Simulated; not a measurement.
# CuTe (zincblende): one cell, many starting occupations, part 2 of 2

Aim: start the open shells of CuTe (zincblende) from different occupation matrices at one fixed cell, and see in which states the SCF ends. Cell and atoms stay fixed. The cell was built by placing the elements on the sites of a structure type; the runs don't test whether it is the stable form.

DFT PBE+U (U = 4 eV, J = 0.9 eV on Cu d), plane waves, PAW. Earlier steps stand in the parts before.

## 5. Random orbitals: fully mixed, first filling

input.yaml

```yaml
crystal:
  lattice:
    - [0.0, 3.16856006, 3.16856006]
    - [3.16856006, 0.0, 3.16856006]
    - [3.16856006, 3.16856006, 0.0]
  atoms:
    - { symbol: Cu, position: [0.0, 0.0, 0.0], spin: 1.0 }
    - { symbol: Te, position: [0.25, 0.25, 0.25] }
basis:
  ecutwfc: 420
  ecutrho_ratio: 4
kpoints:
  mp_grid: { grid: [5, 5, 5] }
hamiltonian:
  xc: pbe
  hubbard:
    sites:
      - { site: 0, l: d, u: 4.0, j: 0.9, starting_ns: [{ spin: up, occupation_matrix: s0up }, { spin: down, occupation_matrix: s0down }] }
    occupation_matrices:
      s0up:
        matrix:
          - [0.97, 0.0, 0.0, 0.0, 0.0]
          - [0.0, 0.97, 0.0, 0.0, 0.0]
          - [0.0, 0.0, 0.97, 0.0, 0.0]
          - [0.0, 0.0, 0.0, 0.97, 0.0]
          - [0.0, 0.0, 0.0, 0.0, 0.97]
      s0down:
        matrix:
          - [0.80984, -0.09766, 0.3086, 0.07813, 0.125]
          - [-0.09766, 0.91045, 0.18817, 0.04764, 0.07622]
          - [0.3086, 0.18817, 0.37538, -0.15054, -0.24086]
          - [0.07813, 0.04764, -0.15054, 0.93189, -0.06098]
          - [0.125, 0.07622, -0.24086, -0.06098, 0.87244]
    ns_hold: until_converged
scf:
  occupations: { method: gaussian, width: 0.05 }
  lower_state_search: "off"
  max_iter: 150
output:
  forces: true
  stress: true
  eigenvalues: true
  populations: true
  hubbard: { sites: [{ site: 0, l: d }] }
  write_density: true
  write_potential: true
  elf: true
  volumetric_format: npy
magnetization:
  spin_polarized: true
```

The typed matrices put 0.97 on the chosen orbitals and 0.02 on the others, and are held until the SCF converges, then released.

Started as:

```console
dft run input.yaml --threads 2 --pin off --max-ram 3072MiB --backend cpu --events-out ev --progress --plain --runs-dir out
```

Output, cut to the lines that bear on the results:

```text
Warning: crystal.symmetry: narrowed to the stabiliser of the occupation matrices — unitary ops 24 → 1; lowered by the specified shell (site 0, l: d); largest admitted image defect 4.4e-16, smallest excluded 3.3e-1 — at a splitting's scale: the group the occupation matrices' own texture admits
Warning: RAYON_NUM_THREADS=2 ignored (pool sized by the plan → 2); use --threads N
Cu: projections on atomic orbitals take those of the free atom [Ne] 3s2 3p6 3d10 4s1, of charge +0.00 (hamiltonian.pseudopotentials.projection_atoms); the dataset's partial waves leave at most 2.0e-6 of an orbital's norm unspanned inside its sphere
Te: projections on atomic orbitals take those of the free atom [Kr] 4d10 5s2 5p4, of charge +0.00 (hamiltonian.pseudopotentials.projection_atoms); the dataset's partial waves leave at most 7.8e-6 of an orbital's norm unspanned inside its sphere
[...]
WARN: the starting moments were not kept: the SCF closed with an absolute magnetisation of 6.4e-6 μB, where they sum to 1 μB in size (1 site). That is at most 0.1 of that sum. Measured as dr2_m measures the in/out step, that magnetisation stands 5.5e-12 eV from none, at or under the [...]
WARN: hamiltonian.hubbard: on 1 of 2 specified blocks the occupation matrix of this SCF's result fails the test of the specified filling. At site 0 ↓ (sites count from 0 in the list of atoms of the cell that this SCF solves) the least filled combination of the orbitals specified full has [...]
Occupation matrices written to <dir>
--- Löwdin populations: 2 sites ---
  site symbol       q [e]    m [muB]
     0     Cu     18.5419    -0.0000
     1     Te     16.3213    -0.0000
  spilling = 0.003908 (of n_electrons = 35.000000)
--- Occupation matrices: 1 shell (run DFT+U table (all-electron-ortho-atomic); ε = 1.20e-4) ---
  Cu0 d_3D: site group Td (-43m)
  Cu0 d_3D up     Tr n = 4.9046  λ = 0.972 0.972 0.972 0.994 0.994  [3× xz 0.33 (T2 1.00) T2(1.00) | 2× z2 0.50 (E 1.00) E(1.00)]
  Cu0 d_3D dn     Tr n = 4.9046  λ = 0.972 0.972 0.972 0.994 0.994  [3× xz 0.33 (T2 1.00) T2(1.00) | 2× z2 0.50 (E 1.00) E(1.00)]
  specified occupation → Cu0 d_3D up: matrix, ‖Δ‖_F = 0.0338, Tr Δ = -0.0546, displaced = 0.0273, d_λ = 0.0338; orbital distance = 0.0000
  specified occupation → Cu0 d_3D dn: matrix, ‖Δ‖_F = 0.9574, Tr Δ = -1.0046, displaced = 0.5023, d_λ = 0.9530; orbital distance = 0.8977
  Tr n, λ and their labels are of the run-group-symmetrised matrices; stabiliser: 48 of 48 elements of G0×{1,Θ} (closed), max defect 5.0e-7 at τ = 2.6e-5
```

It took 22 s on 2 threads of Intel Xeon 6975P-C (Granite Rapids), shared host; peak memory 0.55 GiB.

End state: no gap, pressure -6.9 GPa, no moment over 0.05 μB in any sphere, largest force component 0.00 eV/Å, 1 symmetry operation imposed. The program reports that the typed filling wasn't kept.

The shells' filling, with natural orbitals sorted by occupation:

```csv
shell,channel,electrons,over 0.8,0.2 to 0.8,under 0.2
Cu 3d (atom 1),up,4.90,5,0,0
Cu 3d (atom 1),down,4.90,5,0,0
```

The maps below are laid out on this run's own conventional cell (a, b, c = 6.337, 6.337, 6.337 Å).

Density in a lattice plane of the grid's cell (edges 6.34 and 6.34 Å, at 0.000 of the third edge), which holds Cu.

Ten even steps from '0' (0.01 e/Å³) to '9' (70.38 e/Å³):
```
420000000000000000000002
000000000000000000000000
000000000000000000000000
000000000000000000000000
000000000000000000000000
000000000000000000000000
000000000000000000000000
000000000000000000000000
000000000002420000000000
000000000015951000000000
000000000002420000000000
000000000000000000000000
000000000000000000000000
000000000000000000000000
000000000000000000000000
000000000000000000000000
000000000000000000000000
000000000000000000000000
420000000000000000000002
951000000000000000000015
```
Columns run along the first of these edges and rows up along the second, over one cell in 24 and 20 even steps from the bottom left corner. Atoms in the plane (fractional): Cu at (0.00, 0.00), Cu at (0.50, 0.50).

ELF in the same plane.

Ten even steps from ' ' (0.01) to '@' (0.93):
```
##++::..........                  ..........::++
::::......::::::....          ....::::::......::
........::--==----::..      ..::----==--::......
....::::--==++====::....  ....--====++==--::::..
....::--==++++++==--::......::--==++++++==--::..
  ....::====++==--::::......::::--==++====::....
    ..::----==--::..............::--==----::..  
      ....::::::......::::::......::::::....    
          ..........::++##++::..........        
          ..........--%%@@%%--..........        
          ..........::++##++::..........        
      ....::::::......::::::......::::::....    
    ..::----==--::..............::--==----::..  
  ....--====++==--::::......::::--==++====::....
....::--==++++++==--::......::--==++++++==--::..
....::::--==++====::....  ....::====++==--::::..
........::--==----::..      ..::----==--::......
::::......::::::....          ....::::::......::
##++::..........                  ..........::++
@@%%--..........                  ..........--%%
```
Columns run along the first of these edges and rows up along the second, over one cell in 24 and 20 even steps from the bottom left corner. Atoms in the plane (fractional): Cu at (0.00, 0.00), Cu at (0.50, 0.50).

Both are smooth fields of the valence electrons: close to the nuclei they are not physical.

Outside the cores ELF peaks at 0.64 beside Te, off the lines to its neighbours, 1.3 Å from Te.

ELF in the plane through atom 1 (Cu) and two of its nearest Te neighbours, 7.2 Å on a side, that atom in the middle and its first bond to the right.

Ten even steps from ' ' (0.01) to '@' (0.93):
```
........--++****++++++****++::..          ........
::::....==****++--::--++++**==..                  
%%++::..==**++::      --++**++::                  
%%++::..==**++::      --++**++::                  
::::....==****==--::--==****==..          ......  
........--++****++++******++--..  ..::--========--
..........--==++****++--::::....::--++************
            ..::::::............--++**++++====++**
              ......::--++--::..--**++==..  ..--++
              ......--**@@**--..--**++--      ..==
              ......::--++--::..--**++==..  ..--++
..            ..................--++**++++==++++**
==::..          ................::==++**********++
**++::            ..........      ..::--==--::....
****==..                              ........::::
++**++::                              ......::++%%
++**==::                              ......::++%%
****==..        ........              ........::::
**==::..  ..::====++++==--..            ..........
```
Atoms in the plane (Å from the middle): Te (-0.9, 2.6), Cu (0.0, 0.0), Te (2.7, 0.0).

## 6. Random orbitals: drawn by pairs, first filling

Edit input.yaml of step 5 so:

```diff
@@ -28,7 +28,7 @@
         matrix:
-          - [0.80984, -0.09766, 0.3086, 0.07813, 0.125]
-          - [-0.09766, 0.91045, 0.18817, 0.04764, 0.07622]
-          - [0.3086, 0.18817, 0.37538, -0.15054, -0.24086]
-          - [0.07813, 0.04764, -0.15054, 0.93189, -0.06098]
-          - [0.125, 0.07622, -0.24086, -0.06098, 0.87244]
+          - [0.97, 0.0, 0.0, 0.0, 0.0]
+          - [0.0, 0.97, 0.0, 0.0, 0.0]
+          - [0.0, 0.0, 0.97, 0.0, 0.0]
+          - [0.0, 0.0, 0.0, 0.73413, -0.41042]
+          - [0.0, 0.0, 0.0, -0.41042, 0.25587]
     ns_hold: until_converged
@@ -44,6 +44,2 @@
   hubbard: { sites: [{ site: 0, l: d }] }
-  write_density: true
-  write_potential: true
-  elf: true
-  volumetric_format: npy
 magnetization:
```

The typed matrices put 0.97 on the chosen orbitals and 0.02 on the others, and are held until the SCF converges, then released.

Started as:

```console
dft run input.yaml --threads 2 --pin off --max-ram 3072MiB --backend cpu --events-out ev --progress --plain --runs-dir out
```

Output, cut to the lines that bear on the results:

```text
Warning: crystal.symmetry: narrowed to the stabiliser of the occupation matrices — unitary ops 24 → 4; lowered by the specified shell (site 0, l: d); largest admitted image defect 8.9e-16, smallest excluded 7.1e-1 — at a splitting's scale: the group the occupation matrices' own texture admits
Warning: RAYON_NUM_THREADS=2 ignored (pool sized by the plan → 2); use --threads N
Cu: projections on atomic orbitals take those of the free atom [Ne] 3s2 3p6 3d10 4s1, of charge +0.00 (hamiltonian.pseudopotentials.projection_atoms); the dataset's partial waves leave at most 2.0e-6 of an orbital's norm unspanned inside its sphere
Te: projections on atomic orbitals take those of the free atom [Kr] 4d10 5s2 5p4, of charge +0.00 (hamiltonian.pseudopotentials.projection_atoms); the dataset's partial waves leave at most 7.8e-6 of an orbital's norm unspanned inside its sphere
[...]
WARN: the starting moments were not kept: the SCF closed with an absolute magnetisation of 1.2e-5 μB, where they sum to 1 μB in size (1 site). That is at most 0.1 of that sum. Measured as dr2_m measures the in/out step, that magnetisation stands 1.5e-11 eV from none, at or under the [...]
WARN: hamiltonian.hubbard: on 1 of 2 specified blocks the occupation matrix of this SCF's result fails the test of the specified filling. At site 0 ↓ (sites count from 0 in the list of atoms of the cell that this SCF solves) the least filled combination of the orbitals specified full has [...]
Occupation matrices written to <dir>
--- Löwdin populations: 2 sites ---
  site symbol       q [e]    m [muB]
     0     Cu     18.5419     0.0000
     1     Te     16.3213     0.0000
  spilling = 0.003908 (of n_electrons = 35.000000)
--- Occupation matrices: 1 shell (run DFT+U table (all-electron-ortho-atomic); ε = 1.09e-4) ---
  Cu0 d_3D: site group Td (-43m)
  Cu0 d_3D up     Tr n = 4.9046  λ = 0.972 0.972 0.972 0.994 0.994  [3× xz 0.33 (T2 1.00) T2(1.00) | 2× z2 0.50 (E 1.00) E(1.00)]
  Cu0 d_3D dn     Tr n = 4.9046  λ = 0.972 0.972 0.972 0.994 0.994  [3× xz 0.33 (T2 1.00) T2(1.00) | 2× z2 0.50 (E 1.00) E(1.00)]
  specified occupation → Cu0 d_3D up: matrix, ‖Δ‖_F = 0.0338, Tr Δ = -0.0546, displaced = 0.0273, d_λ = 0.0338; orbital distance = 0.0000
  specified occupation → Cu0 d_3D dn: matrix, ‖Δ‖_F = 0.9582, Tr Δ = -1.0046, displaced = 0.5023, d_λ = 0.9530; orbital distance = 0.9122
  Tr n, λ and their labels are of the run-group-symmetrised matrices; stabiliser: 48 of 48 elements of G0×{1,Θ} (closed), max defect 1.1e-6 at τ = 2.3e-5
```

Wall time 7.3 s (2 threads of Intel Xeon 6975P-C (Granite Rapids), shared host); peak memory 0.43 GiB.

Result: no gap, pressure -6.9 GPa, no moment over 0.05 μB in any sphere, largest force component 0.00 eV/Å, 4 symmetry operations imposed. The program reports that the typed filling wasn't kept.

The shells' filling, with natural orbitals sorted by occupation:

```
         shell  channel  electrons  over 0.8  0.2 to 0.8  under 0.2
Cu 3d (atom 1)       up       4.90         5           0          0
Cu 3d (atom 1)     down       4.90         5           0          0
```

## 7. From atoms, default search

input.yaml

```yaml
crystal:
  lattice:
    - [0.0, 3.16856006, 3.16856006]
    - [3.16856006, 0.0, 3.16856006]
    - [3.16856006, 3.16856006, 0.0]
  atoms:
    - { symbol: Cu, position: [0.0, 0.0, 0.0], spin: 1.0 }
    - { symbol: Te, position: [0.25, 0.25, 0.25] }
basis:
  ecutwfc: 420
  ecutrho_ratio: 4
kpoints:
  mp_grid: { grid: [5, 5, 5] }
hamiltonian:
  xc: pbe
  hubbard: { sites: [{ site: 0, l: d, u: 4.0, j: 0.9 }] }
scf:
  occupations: { method: gaussian, width: 0.05 }
output:
  forces: true
  stress: true
  eigenvalues: true
  populations: true
  hubbard: { sites: [{ site: 0, l: d }] }
  write_density: true
  write_potential: true
  elf: true
  volumetric_format: npy
magnetization:
  spin_polarized: true
```

Started as:

```console
dft run input.yaml --threads 2 --pin off --max-ram 3072MiB --backend cpu --events-out ev --progress --plain --runs-dir out
```

Output, cut to the lines that bear on the results:

```text
Warning: RAYON_NUM_THREADS=2 ignored (pool sized by the plan → 2); use --threads N
Cu: projections on atomic orbitals take those of the free atom [Ne] 3s2 3p6 3d10 4s1, of charge +0.00 (hamiltonian.pseudopotentials.projection_atoms); the dataset's partial waves leave at most 2.0e-6 of an orbital's norm unspanned inside its sphere
Te: projections on atomic orbitals take those of the free atom [Kr] 4d10 5s2 5p4, of charge +0.00 (hamiltonian.pseudopotentials.projection_atoms); the dataset's partial waves leave at most 7.8e-6 of an orbital's norm unspanned inside its sphere
[...]
Pseudopotentials: kind: paw
[...]
WARN: the starting moments were not kept: the SCF closed with an absolute magnetisation of 4.0e-6 μB, where they sum to 1 μB in size (1 site). That is at most 0.1 of that sum. Measured as dr2_m measures the in/out step, that magnetisation stands 1.5e-12 eV from none, at or under the [...]
--- Löwdin populations: 2 sites ---
  site symbol       q [e]    m [muB]
     0     Cu     18.5419     0.0000
     1     Te     16.3213     0.0000
  spilling = 0.003908 (of n_electrons = 35.000000)
--- Occupation matrices: 1 shell (run DFT+U table (all-electron-ortho-atomic); ε = 4.91e-5) ---
  Cu0 d_3D: site group Td (-43m)
  Cu0 d_3D up     Tr n = 4.9046  λ = 0.972 0.972 0.972 0.994 0.994  [3× xz 0.33 (T2 1.00) T2(1.00) | 2× z2 0.50 (E 1.00) E(1.00)]
  Cu0 d_3D dn     Tr n = 4.9046  λ = 0.972 0.972 0.972 0.994 0.994  [3× xz 0.33 (T2 1.00) T2(1.00) | 2× z2 0.50 (E 1.00) E(1.00)]
  Tr n, λ and their labels are of the run-group-symmetrised matrices; stabiliser: 48 of 48 elements of G0×{1,Θ} (closed), max defect 1.5e-7 at τ = 1.0e-5
```

Wall time 2.3 s (2 threads of Intel Xeon 6975P-C (Granite Rapids), shared host); peak memory 0.39 GiB.

Result: no gap, pressure -6.9 GPa, no moment over 0.05 μB in any sphere, largest force component 0.00 eV/Å, 24 symmetry operations imposed.

How the shells are filled (orbitals counted by the eigenvalues of the occupation matrices):

| shell | channel | electrons | over 0.8 | 0.2 to 0.8 | under 0.2 |
| --- | --- | --- | --- | --- | --- |
| Cu 3d (atom 1) | up | 4.90 | 5 | 0 | 0 |
| Cu 3d (atom 1) | down | 4.90 | 5 | 0 | 0 |

Axes a, b and c in the maps are those of this run's conventional cell (a, b, c = 6.337, 6.337, 6.337 Å).

Density in a lattice plane of the grid's cell (edges 6.34 and 6.34 Å, at 0.000 of the third edge), which holds Cu.

Ten even steps from '0' (0.01 e/Å³) to '9' (70.38 e/Å³):
```
420000000000000000000002
000000000000000000000000
000000000000000000000000
000000000000000000000000
000000000000000000000000
000000000000000000000000
000000000000000000000000
000000000000000000000000
000000000002420000000000
000000000015951000000000
000000000002420000000000
000000000000000000000000
000000000000000000000000
000000000000000000000000
000000000000000000000000
000000000000000000000000
000000000000000000000000
000000000000000000000000
420000000000000000000002
951000000000000000000015
```
Columns run along the first of these edges and rows up along the second, over one cell in 24 and 20 even steps from the bottom left corner. Atoms in the plane (fractional): Cu at (0.00, 0.00), Cu at (0.50, 0.50).

ELF in the same plane.

Ten even steps from ' ' (0.01) to '@' (0.93):
```
##++::..........                  ..........::++
::::......::::::....          ....::::::......::
........::--==----::..      ..::----==--::......
....::::--==++====::....  ....--====++==--::::..
....::--==++++++==--::......::--==++++++==--::..
  ....::====++==--::::......::::--==++====::....
    ..::----==--::..............::--==----::..  
      ....::::::......::::::......::::::....    
          ..........::++##++::..........        
          ..........--%%@@%%--..........        
          ..........::++##++::..........        
      ....::::::......::::::......::::::....    
    ..::----==--::..............::--==----::..  
  ....--====++==--::::......::::--==++====::....
....::--==++++++==--::......::--==++++++==--::..
....::::--==++====::....  ....::====++==--::::..
........::--==----::..      ..::----==--::......
::::......::::::....          ....::::::......::
##++::..........                  ..........::++
@@%%--..........                  ..........--%%
```
Columns run along the first of these edges and rows up along the second, over one cell in 24 and 20 even steps from the bottom left corner. Atoms in the plane (fractional): Cu at (0.00, 0.00), Cu at (0.50, 0.50).

Both are smooth fields of the valence electrons: close to the nuclei they are not physical.

Outside the cores ELF peaks at 0.64 beside Te, off the lines to its neighbours, 1.3 Å from Te.

ELF in the plane through atom 1 (Cu) and two of its nearest Te neighbours, 7.2 Å on a side, that atom in the middle and its first bond to the right.

Values, 10 rows by 13 columns:
```
0.16 0.15 0.29 0.61 0.53 0.54 0.61 0.27 0.03 0.03 0.08 0.13 0.13
0.78 0.21 0.38 0.50 0.04 0.04 0.50 0.50 0.07 0.01 0.02 0.02 0.02
0.27 0.17 0.38 0.56 0.31 0.33 0.56 0.44 0.06 0.04 0.10 0.12 0.07
0.15 0.13 0.17 0.45 0.60 0.48 0.24 0.17 0.20 0.52 0.60 0.60 0.58
0.03 0.01 0.02 0.08 0.15 0.21 0.50 0.21 0.33 0.55 0.16 0.12 0.50
0.03 0.01 0.01 0.07 0.15 0.22 0.50 0.21 0.33 0.55 0.16 0.11 0.50
0.41 0.10 0.02 0.05 0.13 0.16 0.15 0.15 0.21 0.54 0.63 0.62 0.47
0.57 0.39 0.03 0.02 0.04 0.06 0.05 0.03 0.02 0.09 0.18 0.16 0.26
0.52 0.46 0.05 0.01 0.02 0.03 0.02 0.01 0.01 0.07 0.15 0.22 0.78
0.58 0.24 0.09 0.26 0.47 0.48 0.29 0.08 0.02 0.05 0.14 0.15 0.15
```
Atoms in the plane (Å from the middle): Te (-0.9, 2.6), Cu (0.0, 0.0), Te (2.7, 0.0).

## 8. Results

The summary covers parts 1 to 2.

Energies count from the lowest free state and have the smearing extrapolated to zero.

| start | energy (meV/atom) | gap (eV) | pressure (GPa) | largest moment (μB) | SCF cycles | time |
| --- | --- | --- | --- | --- | --- | --- |
| natural orbitals of the symmetric run, filled by rank | 0.0 | metal | -6.9 | 0.00 | 27 | 4.8 s |
| random orbitals: single harmonics, first filling | 0.0 | metal | -6.9 | 0.00 | 25 | 4.5 s |
| random orbitals: drawn by pairs, first filling | 0.0 | metal | -6.9 | 0.00 | 36 | 7.3 s |
| from atoms, default search | 0.0 | metal | -6.9 | 0.00 | 16 | 2.3 s |
| from atoms, symmetry kept, no search | 0.0 | metal | -6.9 | 0.00 | 16 | 2.1 s |
| random orbitals: fully mixed, first filling | 0.0 | metal | -6.9 | 0.00 | 40 | 22 s |

The 6 free runs end within about 1 meV/atom of each other. The run with the program's default settings reaches the lowest one found. The lowest state found need not be the ground state, and the geometry wasn't relaxed for any of them.
